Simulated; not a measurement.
**WC-type ThP**

Level of theory: DFT, PBE, scalar-relativistic, no spin polarisation; plane waves to 420 eV with PAW datasets, Γ-centred 10×10×10 mesh, 0.05 eV Gaussian smearing. The datasets are the program's generated set soft_2.

```
Th P
1.0
     3.95116    0.00000    0.00000
    -1.97558    3.42180    0.00000
     0.00000    0.00000    3.75749
Th P
1 1
Direct
  0.00000 0.00000 0.00000
  0.66667 0.33333 0.50000
```

The start was a prototype's sites filled with these elements. The Crystallography Open Database lists the compound in space group Fm-3m (rock salt), so this is a trial structure.

The geometry was relaxed with PBE and stays fixed; the gap of the first row includes a band path, the others are on their meshes. A negative pressure means that the level wants a smaller cell.

```csv
level,k-mesh,gap (eV),P (GPa),f electrons (Löwdin),rough cost (core-min)
PBE,10×10×10,metal,0.0,0.52,–
PBE with spin–orbit coupling,10×10×10,metal,-0.3,0.50,0.6
```

Q: One more run on this cell gave a gap of zero (metallic), a pressure of 0.7 GPa. Which level was it?
A. HSE06 (6×6×6)
B. LDA (10×10×10)
C. r²SCAN (10×10×10, 500 eV)
D. PBEsol (10×10×10)

A: C.

Q: One more run on this cell gave a gap of zero (metallic), a pressure of -3.2 GPa. Which level was it?
A. HSE06 (6×6×6)
B. PBEsol (10×10×10)
C. LDA (10×10×10)
D. r²SCAN (10×10×10, 500 eV)

A: B.

The levels offered and not asked for:
```tsv
level	k-mesh	gap (eV)	P (GPa)	f electrons (Löwdin)	rough cost (core-min)
LDA	10×10×10	metal	-4.7	0.53	0.14
HSE06	6×6×6	metal	-0.8	0.41	1.5
```

**Why the levels differ.**

To first order a pressure P at this geometry moves the equilibrium volume by ΔV/V ≈ P/B0, with B0 = 94 GPa from PBE's equation of state: PBE with spin–orbit coupling −0.29/94.5 = −0.3 %, about 25.3 Å³/atom; r²SCAN 0.67/94.5 = +0.7 %, about 25.6 Å³/atom; PBEsol −3.25/94.5 = −3.4 %, about 24.5 Å³/atom; LDA −4.75/94.5 = −5.0 %, about 24.1 Å³/atom; HSE06 −0.75/94.5 = −0.8 %, about 25.2 Å³/atom (from 25.40). These are estimates, not relaxations.

The pressures rise from LDA over PBEsol to PBE. The gradient terms favour an uneven density and so weaken the binding; PBEsol's are smaller than PBE's, and LDA has none.

The cell is a metal with an odd number of electrons, and spin polarisation wasn't tried.

The hybrid's mesh is coarser. The hybrid's pressure is less tightly converged. Pressures are a third of the stress tensor's trace; costs are rough, on shared cores.

Hardware for the timed runs behind this: 2 threads of Arm Neoverse V2 (where recorded). Some hosts were shared with other jobs. The program was a development build.
